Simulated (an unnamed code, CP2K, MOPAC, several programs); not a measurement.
Energy against volume for an ordered 8-atom cell of In2SbN on the zincblende lattice (P-4m2), at fixed shape and fractional coordinates, computed by several methods (PBE and r2SCAN, where shown, with plane waves in the unnamed code); the cell shown is that of r2SCAN. With free coordinates or axes held, a curve is too stiff, and on another method's shape its minimum isn't the method's own volume. It is tetragonal, P-4m2 (No. 115); a = 4.158 Å, c = 10.941 Å in the conventional setting, 23.65 Å³ an atom. N is surrounded by 4 In at 2.23–2.32 Å; In is surrounded by 4 N at 2.23 Å; In is surrounded by 2 N at 2.32 Å and 2 Sb at 2.77 Å; Sb is surrounded by 4 In at 2.75–2.77 Å; In is surrounded by 4 Sb at 2.75 Å. Simulation only: spin-unpolarised, and no claim that this is the phase found in nature. Energies count from each curve's lowest point; fits are third-order Birch-Murnaghan.

```cif
data_structure
_symmetry_space_group_name_H-M 'P 1'
_symmetry_Int_Tables_number 1
_cell_length_a 4.1583
_cell_length_b 4.1583
_cell_length_c 10.9414
_cell_angle_alpha 90.000
_cell_angle_beta 90.000
_cell_angle_gamma 90.000
_cell_volume 189.19
loop_
_atom_site_label
_atom_site_type_symbol
_atom_site_fract_x
_atom_site_fract_y
_atom_site_fract_z
_atom_site_occupancy
N1 N 0.50000 0.00000 0.07486 1
In1 In 0.50000 0.50000 0.00000 1
N2 N 0.00000 0.50000 0.92514 1
In2 In 0.00000 0.00000 0.83203 1
Sb1 Sb 0.50000 0.00000 0.66449 1
In3 In 0.50000 0.50000 0.50000 1
Sb2 Sb 0.00000 0.50000 0.33551 1
In4 In 0.00000 0.00000 0.16797 1
```

PBE/DZVP (CP2K), on the shape of the cell shown:
```
V (Å³/atom)  E (meV/atom)
     20.811        177.82
     22.230         64.97
     23.649         11.38
     25.068          0.00
     26.487         18.59
```
V₀ = 24.82 Å³ an atom and B₀ = 62 GPa.

PM7 (MOPAC), on the shape of the cell shown, as a cluster of 32 atoms at the zone centre:
```tsv
V (Å³/atom)	E (meV/atom)
20.811	24.97
22.230	0.00
23.649	39.36
25.068	122.84
26.487	238.80
```
V₀ = 21.99 Å³ an atom and B₀ = 117 GPa.

r2SCAN, on the shape of its own relaxed cell:

| V (Å³/atom) | E (meV/atom) |
| --- | --- |
| 22.230 | 22.48 |
| 22.940 | 5.29 |
| 23.649 | 0.00 |
| 24.359 | 4.71 |
| 25.068 | 17.82 |

V₀ = 23.65 Å³ an atom and B₀ = 75 GPa.

light PBE (260 eV, its own mesh), on the shape of the cell shown:
```csv
V (Å³/atom),E (meV/atom)
21.757,132.98
22.703,57.12
23.649,19.26
24.595,2.22
25.541,0.00
26.487,3.98
```
The points scatter about a smooth fit, as a low cutoff and a light mesh can make them, so no fit is quoted.

PBE/SZV (CP2K), on the shape of the cell shown:
```csv
V (Å³/atom),E (meV/atom)
20.811,257.49
22.230,112.19
23.649,32.48
25.068,0.00
26.487,1.39
```
V₀ = 25.69 Å³ an atom and B₀ = 60 GPa.

Wall times, where recorded: PBE single point in the unnamed code (6 runs, 8 atoms), 1.1 to 2.1 s each on 2 threads; r2SCAN single point in the unnamed code (5 runs, 8 atoms), 14 to 18 s each on 2 threads. They ran on Arm Neoverse V2. The times give a sense of scale, and aren't a controlled comparison. The hosts were shared, and the unnamed code was a development build.
